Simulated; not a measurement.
An input:

```yaml
crystal:
  lattice:
    - [2.608679811, 0.0, 0.0]
    - [-1.3043399055, 2.2591829867, 0.0]
    - [0.0, 0.0, 8.4602947792]
  atoms:
    - { symbol: Co, position: [0.0, 0.0, 0.0], spin: 1.736 }
    - { symbol: Co, position: [0.0, 0.0, 0.5], spin: 1.736 }
    - { symbol: Co, position: [0.3333333333, 0.6666666667, 0.25], spin: 1.753 }
    - { symbol: Co, position: [0.6666666667, 0.3333333333, 0.75], spin: 1.753 }
hamiltonian:
  xc: revpbe
  pseudopotentials:
    kind: paw
    paw:
      Co: "pseudopotentials/Co.paw"
basis:
  ecutwfc: 420
  fft_grid_basis: typed
kpoints:
  mp_grid: { grid: [16, 16, 5], shift: [0, 0, 0] }
magnetization:
  spin_polarized: true
scf:
  occupations: { method: fermi_dirac, width: 0.05 }
  lower_state_search: "off"
output:
  stress: true
```

and its output:

```
Engine: dft, aarch64-unknown-linux-gnu
Pseudopotentials: kind: paw
Pseudopotential: Co, paw, valence charge 17, recommended cutoff 420 eV (normal) 
Functional definition: revPBE
  parameter kappa = 1.245
  parameter beta = 0.06672455060314922
  exchange = pbe_x(kappa = kappa, mu = beta*pi^2/3)
  correlation = pbe_c(beta = beta)
Crystal: 4 atoms, lattice volume = 49.861 Å³
Basis set: ecut = 420 eV, 1007 PW (Γ)
Bands: 45, of which v1, the nominal top of the filled ones, is band 34 counted from 1 (33 counted from 0)
Symmetry: 24 space group operations
Space group: P63/mmc (ITA 194), of the structure as read, at distance tolerance 3.7e-5 Å
Magnetic group: BNS 194.263 (UNI 1493), of the structure as read, at distance tolerance 3.7e-5 Å
k-points: 90 of 1280
Non-local potential: Co, projectors of the file, l = 0: 3, l = 1: 2, l = 2: 3, l = 3: 1
PAW form: soft (Blöchl's): semilocal exchange-correlation on the pseudo side does not see the compensation charge
PAW frozen core: Co, regenerated for the run's functional, and the local potential with it (the file was generated under x = pbe(κ = 0.804, μ = 0.2195149727645171), c = pbe(β = 0.06672455060314922))
PAW one-centre angular grid: Co, 590 points (default); XC on 64 Gauss nodes
Initial density: superposition of atomic densities (chi_scale 0.1, normalization cell)
Starting moments: Σ|m| = 6.978 μB on 4 of 4 sites
Initial wavefunctions: pseudopotential atomic-orbital guess
Functional: x = revpbe(κ = 1.245, μ = 0.2195149727645171), c = pbe(β = 0.06672455060314922)
iter 1 solved again at ethr=8.52e-5 eV; its pass at ethr=3.10e-3 eV (dr2=5.79e-2 eV) is discarded
SCF iter   1: F=—  HF=-20517.773753 eV  |F-HF|=—  |Δ(HF+E_count)|=         —  Δρ=4.71e-2 (↑3.20e-2 ↓4.71e-2)  dr2=5.86e-2  dr2_m=7.02e-1  M=6.790 μB ∫|m|=6.952 μB  β_m=1.00  ethr=8.52e-5  ⟨swp⟩=2.0  Hψ=36073  notcnv=0
spin=Collinear: Kerker preconditioning applied to the charge; magnetization (m = ρ↑ − ρ↓) channel mixes plain (no charge-response kernel on spin).
SCF iter   2: F=—  HF=-20517.819330 eV  |F-HF|=—  |Δ(HF+E_count)|=   4.56e-2  Δρ=1.94e-2 (↑7.26e-3 ↓1.94e-2)  dr2=7.52e-2  dr2_m=6.62e-2  M=6.777 μB ∫|m|=7.303 μB  β_m=1.00  ethr=8.52e-5  ⟨swp⟩=3.0  Hψ=17310  notcnv=0
SCF iter   3: F=—  HF=-20517.936467 eV  |F-HF|=—  |Δ(HF+E_count)|=   1.17e-1  Δρ=1.58e-2 (↑4.04e-3 ↓1.58e-2)  dr2=9.45e-2  dr2_m=2.89e-2  M=6.816 μB ∫|m|=7.471 μB  β_m=0.30  ethr=8.52e-5  ⟨swp⟩=2.3  Hψ=13822  notcnv=0  defer=195
SCF iter   4: F=—  HF=-20518.066558 eV  |F-HF|=—  |Δ(HF+E_count)|=   1.30e-1  Δρ=1.08e-2 (↑1.08e-2 ↓3.05e-3)  dr2=2.15e-2  dr2_m=1.65e-2  M=6.849 μB ∫|m|=7.526 μB  β_m=1.00  ethr=8.52e-5  ⟨swp⟩=2.0  Hψ=14348  notcnv=0  defer=229
...
SCF iter  13: F=—  HF=-20518.214988 eV  |F-HF|=—  |Δ(HF+E_count)|=   3.28e-3  Δρ=1.09e-3 (↑7.92e-4 ↓1.09e-3)  dr2=1.81e-4  dr2_m=3.58e-4  M=6.996 μB ∫|m|=7.809 μB  β_m=0.55  ethr=2.19e-7  ⟨swp⟩=2.5  Hψ=15934  notcnv=0  defer=272
SCF iter  14: F=—  HF=-20518.215207 eV  |F-HF|=—  |Δ(HF+E_count)|=   2.19e-4  Δρ=2.58e-4 (↑2.58e-4 ↓2.01e-4)  dr2=4.78e-5  dr2_m=2.02e-6  M=7.003 μB ∫|m|=7.825 μB  β_m=0.47  ethr=2.19e-7  ⟨swp⟩=2.1  Hψ=12519  notcnv=0  defer=272
SCF iter  15: F=—  HF=-20518.215197 eV  |F-HF|=—  |Δ(HF+E_count)|=   1.01e-5  Δρ=1.18e-4 (↑2.15e-5 ↓1.18e-4)  dr2=4.35e-6  dr2_m=1.26e-6  M=7.004 μB ∫|m|=7.826 μB  β_m=0.43  ethr=7.03e-8  ⟨swp⟩=2.3  Hψ=12097  notcnv=0  defer=272
SCF iter  16: F=—  HF=-20518.215197 eV  |F-HF|=—  |Δ(HF+E_count)|=   3.53e-8  Δρ=4.99e-5 (↑1.63e-5 ↓4.99e-5)  dr2=4.68e-7  dr2_m=2.90e-7  M=7.004 μB ∫|m|=7.826 μB  β_m=0.71  ethr=6.40e-9  ⟨swp⟩=2.0  Hψ=10722  notcnv=0  defer=272
SCF iter  17: F=—  HF=-20518.215198 eV  |F-HF|=—  |Δ(HF+E_count)|=   7.53e-7  Δρ=4.35e-5 (↑8.19e-6 ↓4.35e-5)  dr2=9.38e-7  dr2_m=1.74e-7  M=7.004 μB ∫|m|=7.826 μB  β_m=0.86  ethr=6.89e-10  ⟨swp⟩=2.0  Hψ=11968  notcnv=0  defer=272
iter 18 met the thresholds in force, and the SCF goes on: an eigenvalue changes by 0.89 meV, over its tolerance of 0.50 meV (output.eigenvalues, Limitations)
SCF iter  18: F=-20518.215198 eV  HF=-20518.215198 eV  |F-HF|=4.45e-8  |Δ(HF+E_count)|=   4.36e-8  Δρ=8.03e-6 (↑4.42e-6 ↓8.03e-6)  dr2=5.20e-8  dr2_m=5.66e-9  M=7.004 μB ∫|m|=7.826 μB  β_m=0.91  ethr=1.47e-10  ⟨swp⟩=2.7  Hψ=25804  notcnv=0
iter 19 met the thresholds in force, and the SCF goes on: an eigenvalue changes by 0.90 meV, over its tolerance of 0.50 meV (output.eigenvalues, Limitations)
SCF iter  19: F=-20518.215198 eV  HF=-20518.215198 eV  |F-HF|=5.45e-8  |Δ(HF+E_count)|=   1.49e-9  Δρ=9.33e-6 (↑2.17e-6 ↓9.33e-6)  dr2=5.96e-8  dr2_m=5.97e-9  M=7.004 μB ∫|m|=7.826 μB  β_m=1.00  ethr=7.64e-11  ⟨swp⟩=2.0  Hψ=22463  notcnv=0
Mixer restart at iter 19: flushing history
SCF iter  20: F=-20518.215158 eV  HF=-20518.215199 eV  |F-HF|=4.12e-5  |Δ(HF+E_count)|=   1.44e-6  Δρ=2.59e-4 (↑4.66e-5 ↓2.59e-4)  dr2=4.54e-5  dr2_m=5.18e-6  M=7.004 μB ∫|m|=7.826 μB  β_m=1.00  ethr=7.64e-11  ⟨swp⟩=2.5  Hψ=14588  notcnv=0  defer=346  κ⁻¹=1.0e0(r=1)
SCF iter  21: F=-20518.215198 eV  HF=-20518.215198 eV  |F-HF|=1.35e-8  |Δ(HF+E_count)|=   1.44e-6  Δρ=4.06e-6 (↑3.00e-6 ↓4.06e-6)  dr2=1.42e-8  dr2_m=3.03e-10  M=7.004 μB ∫|m|=7.826 μB  ethr=7.64e-11  ⟨swp⟩=2.3  Hψ=26987  notcnv=0
SCF 1 converged in 21 iterations: F = -20518.215198 eV  dr2 = 1.42e-8
SCF converged after 21 iterations
an eigenvalue changed by more than its tolerance at an iteration that met the thresholds in force, so the SCF went on 2 times, its first undamped step at iteration 19: the last check found none over its tolerance
Magnetization: 7.0039 μB (37.5019 up, 30.4981 down)
Absolute magnetization: 7.8272 μB (∫|ρ↑−ρ↓|, with the PAW one-centre terms)
Spin contamination: 0.1613 ħ² per cell (⟨S²⟩ above its minimum at these occupations)
Per-site moments (μB) at R_I (Å): [(1.8360680839172219, 1.0710664124469775), (1.8360680839172216, 1.071066412446978), (1.849915051570484, 1.071066412446978), (1.8499150515704847, 1.0710664124469775)]
Free energy (F): -20518.215198 eV
Harris-Foulkes:  -20518.215198 eV  (|F-HF|=1.35e-8)
Internal energy: -20518.181967 eV  (E = F + TS)
E sigma→0 (E₀):  -20518.198582 eV
Entropy (-TS):   -0.033231 eV (-8.308 meV/atom)
Fermi energy:    15.975692 eV
--- Per-component energies (eV) ---
  E_band       = -1159.292275
  E_kinetic    = 1798.053797
  E_local      = -12111.861140  (includes V_loc(G=0)·N_el)
  E_nonlocal   = 1818.230428
  E_hartree    = 5050.386486
  E_xc         = -630.628150
  E_vxc        = -812.307823  (∫ρ·V_xc dr)
  E_paw        = -6074.721937  (= ΣΔE_a)
  E_vpaw       = -1952.196135  (= ΣTr[D̂ρ^β])
  E_aug_tail   = 0.000332  (compensation charges beyond the density's cutoff)
  E_ewald      = -10367.509965
  E_core_change = -0.131816  (= ΣΔE_core)
  E_smearing   = -0.033231  (= −TS)
  E_closure    = -0.000000  (closes the sum)
  Σ components = -20518.215198   (vs F -20518.215198, Δ=0.00e0)
--- Stress (GPa, compression-positive) ---
      -17.266378       0.000000       0.000000
        0.000000     -17.266378       0.000000
        0.000000       0.000000     -16.907247
  P = ⅓ Tr σ = -17.1467 GPa (-171.467 kbar)
```

Cost: the revPBE equation of state behind this (4 atoms in its input) took 23 s of wall time on 2 threads (processor not recorded). The program was a development build.
